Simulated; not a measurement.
The system is BAs.

```xyz
2
Lattice="2.1275 0.0000 0.0000 0.0000 3.1741 0.0000 0.0000 0.0000 4.9510" Properties=species:S:1:pos:R:3 pbc="T T T"
B     0.0000    1.5870    0.0000
As    1.0638    1.5870    2.4755
```

The cell was built by a generator and needn't be a form met in nature.

```yaml
Program: an electronic-structure code
Task: relaxation of cell and atoms
Functional: RPBE
Dispersion: D4
Potentials_or_basis: built-in PAW
Cutoff: "420 eV (not typed: the program's choice for these potentials)"
k_mesh: 12 × 8 × 6
Occupations: fermi-dirac, width 0.05 eV
Spin: no spin polarisation
```

At the start: volume 16.72 Å³/atom.

Q: Where does the relaxation end?

A: It ends after 21 steps and the volume is 13.93 Å³/atom (-16.7 %); space group Pmmm (No. 47, to 0.05 Å).

The path:
```tsv
step	energy change (eV)	largest force (eV/Å)	volume (Å³)
1	0.0000	0.0000	33.43
2	-0.4439	0.0000	31.74
3	-0.8597	0.0000	30.43
4	-1.1359	0.0000	29.34
5	-1.4516	0.0000	27.77
6	-1.6467	0.0000	26.74
7	-1.6577	0.0000	26.81
8	-1.6583	0.0000	27.72
9	-1.6660	0.0000	27.36
10	-1.6680	0.0000	27.33
11	-1.6716	0.0000	27.40
12	-1.6743	0.0000	27.51
13	-1.6764	0.0000	27.60
14	-1.6764	0.0000	27.61
15	-1.6764	0.0000	27.61
16	-1.7024	0.0000	27.61
17	-1.7059	0.0000	27.77
18	-1.7066	0.0000	27.86
19	-1.7067	0.0000	27.86
20	-1.7067	0.0000	27.85
21	-1.7068	0.0000	27.85
```

Final structure:
```
CELL_PARAMETERS angstrom
2.71868 0.00000 0.00000
0.00000 2.39704 0.00000
0.00000 0.00000 4.27399
ATOMIC_POSITIONS crystal
B 0.00000 0.50000 0.00000
As 0.50000 0.50000 0.50000
```

Caveat: the volume moved by over 15 %; the plane-wave basis is chosen anew once the cell has moved, so the energies of steps on either side of that aren't comparable; the PAW data sets come from PBE, with cores solved anew for the run's functional, which leaves a small shift of forces and pressure.

Cost: the RPBE+D4 cell relaxation behind this (2 atoms in its input) took 50 s of wall time on 2 threads of Arm Neoverse V1, with a peak memory of 0.36 GiB. Launch command: `dft run input.yaml --threads 2 --pin off --max-ram 5632MiB --backend cpu --events-out ev --progress --plain --runs-dir out`. The host was shared with other jobs. The program was a development build.
